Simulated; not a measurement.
MnAs: relaxation

input.yaml:

```yaml
crystal:
  lattice:
    - [5.0958651, 2.54793255, 2.54793255]
    - [2.54793255, 5.0958651, 2.54793255]
    - [2.54793255, 2.54793255, 5.0958651]
  atoms:
    - { symbol: Mn, position: [0.0, 0.0, 0.0], spin: 4.0 }
    - { symbol: Mn, position: [0.5, 0.5, 0.5], spin: 4.0 }
    - { symbol: As, position: [0.25, 0.25, 0.25] }
    - { symbol: As, position: [0.75, 0.75, 0.75] }
kpoints:
  mp_grid: { grid: [6, 6, 6], shift: [0, 0, 0] }
magnetization:
  spin_polarized: true
scf:
  occupations: { method: fermi_dirac, width: 0.0373 }
  lower_state_search: "off"
hamiltonian:
  pseudopotentials: { kind: paw }
  xc: pbe
  hubbard:
    projectors: all-electron-ortho-atomic
    sites: [{ species: Mn, l: d, u_eff: 4.41 }]
basis:
  ecutwfc: 420
  fft_grid_basis: typed
relax:
  max_steps: 80
  cell: { p_target: 0.0 }
  f_tol: 0.03
output:
  forces: true
  stress: true
  eigenvalues: true
  bader: true
  populations: true
  elf: true
  write_potential: true
  volumetric_format: npy
  dos:
    e_range: [-12, 8]
    de: 0.05
    projected: { site_lists: { As: [As], Mn: [Mn] } }
checkpoint:
  read: saved_state
```

Launch command:

```bash
dft run input.yaml --threads 2 --pin off --max-ram 4096MiB --backend cpu --events-out ev --progress --plain --runs-dir out
```

Origin of the cell: a known structure type with other elements, at an estimated volume, so it need not be a known compound.

The saved state is a converged single point of the same cell, with its larger moments on Mn1 up, Mn2 up, As3 down, As4 down.

Steps («new basis» is an SCF on plane waves selected anew at the same cell):

```
step  ΔF (meV/atom)  max force component (eV/Å)  P (GPa)  volume (Å³)  SCF iterations   step was
   1            0.0                       0.000    17.25        66.16               6   accepted
   2         -140.7                       0.000     2.83        75.97              10   accepted
   3         -146.6                       0.000     0.64        78.24               6   accepted
   4         -146.9                       0.000     0.04        78.93               5   accepted
   5         -148.4                       0.000     0.15        78.93               8  new basis
   6         -148.4                       0.000     0.01        79.11               5   accepted
   7         -148.4                       0.000     0.01        79.11               5  new basis
```

The starting structure.

Space group Fm-3m (No. 225); the run's cell has a = 6.241 Å, b = 6.241 Å, c = 6.241 Å, α = 33.56°, β = 33.56°, γ = 33.56°. Shortest distances: As–Mn 2.55 Å.

The relaxed structure.

Space group R-3m (No. 166); the run's cell has a = 6.609 Å, b = 6.609 Å, c = 6.609 Å, α = 33.69°, β = 33.69°, γ = 33.69°. Shortest distances: As–Mn 2.70 Å.

```yaml
crystal:
  lattice:
    - [5.40097, 2.69292, 2.69292]
    - [2.69292, 5.40097, 2.69292]
    - [2.69292, 2.69292, 5.40097]
  atoms:
    - { symbol: Mn, position: [0.00000, 0.00000, 0.00000] }
    - { symbol: Mn, position: [0.50000, 0.50000, 0.50000] }
    - { symbol: As, position: [0.25000, 0.25000, 0.25000] }
    - { symbol: As, position: [0.75000, 0.75000, 0.75000] }
```

```
Free energy lowered by                                  : 148.4 meV/atom
Volume change                                           : 19.56 %
Final pressure                                          : 0.01 GPa
Relaxation steps listed                                 : 7
Site moments at the end (small spheres, which read low) : Mn1 +4.3, Mn2 +4.3, As3 -0.4, As4 -0.4 μB
Total moment                                            : 8.09 μB
```

Caveats: the k mesh is coarse if the cell is a metal; the magnetic state was chosen at the start cell and may not be the lowest after relaxing; the relaxation held the start's symmetry, so the end may be a saddle point.

It ran for 34 s of wall time on 2 CPU thread(s) of a shared host, from a saved density.
